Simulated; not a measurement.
Trial structure of AlB2N3, not yet relaxed:

```
Al B N
1.0
     2.60248    0.00000    0.00000
    -1.30124    2.25381    0.00000
     0.00000    0.00000   21.11015
Al B N
2 4 6
Direct
  0.33333 0.66667 0.33333
  0.33333 0.66667 0.66667
  0.00000 0.00000 0.83333
  0.00000 0.00000 0.16667
  0.00000 0.00000 0.50000
  0.33333 0.66667 0.00000
  0.33333 0.66667 0.83333
  0.33333 0.66667 0.16667
  0.33333 0.66667 0.50000
  0.66667 0.33333 0.00000
  0.66667 0.33333 0.33333
  0.66667 0.33333 0.66667
```

Level of theory: DFT PBE, scalar-relativistic, plane waves, PAW. Cutoff 420 eV; k points 6×6×1 on the computed 12-atom cell (Γ-centred); Gaussian smearing, width 0.10 eV; no spin polarisation.

Energies over the elements count from the elements' standard structures at the same level (N₂ as a molecule), with no fitted energy shifts.

Question: What does a single point on this coarse mesh give?

Answer: The pressure is 42.5 GPa (the mean over three directions, positive in compression), the largest force is 0.03 eV/Å, and the energy is −0.22 eV/atom against the elements. The shortest distance is 1.50 Å.

Question: Is it a good guess?

Answer: A rough one: relaxing gains about 0.24 eV/atom in 24 ionic steps and ends at −0.460 eV/atom on the finer mesh. The symmetry stays P-6m2 (No. 187). The volume per atom grows by 25.4 %, from 10.3 to 12.9 Å³. The shortest distance goes from 1.50 Å (Al–N and B–N) to 1.60 Å (Al–N and B–N). Conventional cell: a = 2.769 Å, c = 23.397 Å. Al has 3 N at 1.60 Å; B on a site of symmetry 3m has 3 N at 1.60 Å; around N on a site of symmetry 3m lie 3 B at 1.60 Å; 5 more sites not described.

The last run used a 12×12×1 mesh (in the run's order of axes) for its 12-atom cell and Gaussian smearing of 0.02 eV. Weakly bound directions are ill-defined at this level, which has no dispersion term. The relaxation can't lower the symmetry of the start, and the grade says only how near the guess is to its own end. Symmetry constrained the relaxation, so the result can be a saddle point. Another cell of AlB2N3 relaxed alike, in Cm, lies 0.62 eV/atom lower, so this cell isn't the stable form at this level.

Wall times, where recorded: PBE single point (12 atoms), 2.6 s; PBE cell relaxation (3 runs, 6 to 12 atoms), 28 s to 2.6 min each. They ran on one thread of Arm Neoverse V2. Launch command: `dft run input.yaml --threads 1 --pin off --max-ram 2560MiB --backend cpu --events-out ev --progress --plain --runs-dir out`. The times give a sense of scale, and aren't a controlled comparison. The hosts were shared, so the times are rough. The program was a development build.
